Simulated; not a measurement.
LaSb (NiAs type) was relaxed with 5 functionals, cell and atoms free, the symmetry of the start kept (meshes: PBE 6×6×4, r2SCAN 6×6×4, PBEsol 6×6×4, LDA 6×6×4, HSE06 6×6×2). No spin polarisation and no zero-point or thermal motion; the cell was built from a prototype and may be hypothetical.

The PBEsol result:
```
La Sb
1.0
     4.50490    0.00000    0.00000
    -2.25245    3.90136    0.00000
     0.00000    0.00000    7.93487
La Sb
2 2
Cartesian
  0.0000 0.0000 0.0000
  0.0000 0.0000 3.9674
  0.0000 2.6009 1.9837
  2.2524 1.3005 5.9512
```

It is hexagonal, P6_3/mmc (No. 194); conventional cell a = 4.505 Å, c = 7.935 Å, 34.86 Å³ an atom. La has 6 Sb at 3.27 Å; Sb has 6 La at 3.27 Å.

Task: How does the cell change with PBE?

Result: a = 4.575 Å, c = 8.034 Å; the volume differs by +4.4 % from PBEsol's. La is surrounded by 6 Sb at 3.32 Å; Sb is surrounded by 6 La at 3.32 Å.

Task: What lattice does r2SCAN give?

Result: a = 4.581 Å, c = 8.031 Å; the volume differs by +4.7 % from PBEsol's. La has 6 Sb at 3.32 Å; Sb has 6 La at 3.32 Å.

Task: Held at the r2SCAN cell, what mean stress do LDA and PBE find, and does its sign point to their own minimum?

Result: Yes. LDA -3.52 GPa, and its relaxed volume is -6.7 % from r2SCAN's; PBE -0.11 GPa, and its relaxed volume is -0.2 % from r2SCAN's. Compression counts positive, so a positive stress asks for a larger cell.

The cell is metallic with PBE, r2SCAN, PBEsol, LDA, HSE06, and these meshes limit the relaxed cells of a metal.

Wall time of the runs with 4 atoms in the input: LDA single point, 11 s; PBE band structure, 25 s; LDA relaxation, 34 s; PBEsol relaxation, 35 s; PBE relaxation, 64 s; r2SCAN relaxation, 73 s; HSE06 relaxation, 11 min. They ran on 2 threads (processor not recorded). Each time covers all that its run computed. The program was a development build.
